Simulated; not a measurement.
Method: DFT PBE, scalar-relativistic, plane waves, PAW. Settings: cutoff 420 eV, Γ-centred meshes spaced at most about 0.3 Å⁻¹, and about 0.25 Å⁻¹ or finer for metals (2π included), Gaussian smearing. No spin polarisation.

All energies are static (0 K, no zero-point motion).

Compare these two cells of ZrSb3, each relaxed at this level.

A.

```
Zr Sb
1.0
     6.49387    0.00000    0.00000
    -3.24693    5.62385    0.00000
     0.00000    0.00000    5.57082
Zr Sb
2 6
Direct
  0.33333 0.66667 0.25000
  0.66667 0.33333 0.75000
  0.82252 0.64503 0.25000
  0.17748 0.82252 0.75000
  0.35497 0.17748 0.25000
  0.17748 0.35497 0.75000
  0.82252 0.17748 0.25000
  0.64503 0.82252 0.75000
```

B.

```
Zr Sb
1.0
     4.66610    0.00000    0.00000
     0.00000    4.66610    0.00000
     0.00000    0.00000    4.66610
Zr Sb
1 3
Direct
  0.00000 0.00000 0.00000
  0.00000 0.50000 0.50000
  0.50000 0.00000 0.50000
  0.50000 0.50000 0.00000
```

Question: Which would you expect to be lower, and how large is the difference?

Answer: A is lower, by 110 meV/atom. A has the Ni3Sn (D0_19) type, space group P6_3/mmc (No. 194), 25.4 Å³/atom and no gap on its mesh; B has the Cu3Au (L1_2) type, space group Pm-3m (No. 221), 25.4 Å³/atom and no gap. A holds Sb–Sb units of three or more atoms (shortest 3.04 Å); in B the shortest Sb–Sb distance is 3.30 Å, near bonding range too. In A, Zr has 12 Sb at 3.25–3.29 Å; Sb has 2 Sb at 3.04 Å, 4 Zr at 3.25–3.29 Å and 6 Sb at 3.43–3.46 Å. In B, Zr has 12 Sb at 3.30 Å; Sb has 4 Zr at 3.30 Å and 8 Sb at 3.30 Å. Both come from invented guesses. The lowest form computed isn't among them: it has the anti-Na3As type, space group P6_3/mmc (No. 194), 26.7 Å³/atom and lies 106 meV/atom below the best shown.

Spin–orbit coupling, which can matter for Sb, is left out. Cells relaxed within their symmetry can be saddle points. Some candidate types were left out of the draw beforehand, so a known form may be missing.
